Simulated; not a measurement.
**¹⁹⁷Au nuclear quadrupole resonance in Au at a changed volume**

Cell: a structure deposited in the COD, relaxed with PBE at fixed cell and then changed (volume scaled by 1.06, ions relaxed).

```
CELL_PARAMETERS angstrom
2.95688 0.00000 0.00000
-1.47844 2.56073 0.00000
0.00000 0.00000 4.97571
ATOMIC_POSITIONS crystal
Au 0.33333 0.66667 0.75000
Au 0.66667 0.33333 0.25000
```

Atoms are numbered from 1 in the order listed; like atoms form one site, named after its first atom.

Computed with an electronic-structure code: DFT, PBE, plane waves and PAW, scalar-relativistic, 420 eV cutoff, Γ-centred 18×18×10 k-points, Fermi–Dirac smearing 0.05 eV.

¹⁹⁷Au: I = 3/2, Q = 547.0 mb (year-2017 value). Static lattice, zero field.

Q: At which frequencies do the ¹⁹⁷Au NQR lines lie?

A: For I = 3/2 there is one line, ν = (|C_Q|/2)(1 + η²/3)^½.

```tsv
site	atoms	V_zz (10²¹ V/m²)	C_Q (MHz)	η	line frequencies (MHz)
Au	1, 2	0.69	9.13	0.00	4.56
```

An axis of threefold or higher order runs through Au, so V_zz lies along it and η is zero.

With no gap above 0.1 eV, as in a metal, the gradients can converge slowly in k. Spin–orbit coupling is left out, which by the program's warning shifts gradients at and beside heavy atoms such as Au by some per cent, and by up to a factor of two. At this changed cell the PBE pressure is -5 GPa.

Timing: the run behind this (2 atoms in its input) needed 12 s of wall time on one thread of Arm Neoverse V1, with a peak memory of 0.47 GiB. The command was `dft run input.yaml --threads 1 --pin off --max-ram 3072MiB --backend cpu --events-out ev --progress --plain --runs-dir out`. The host was shared, and the program was a development build.
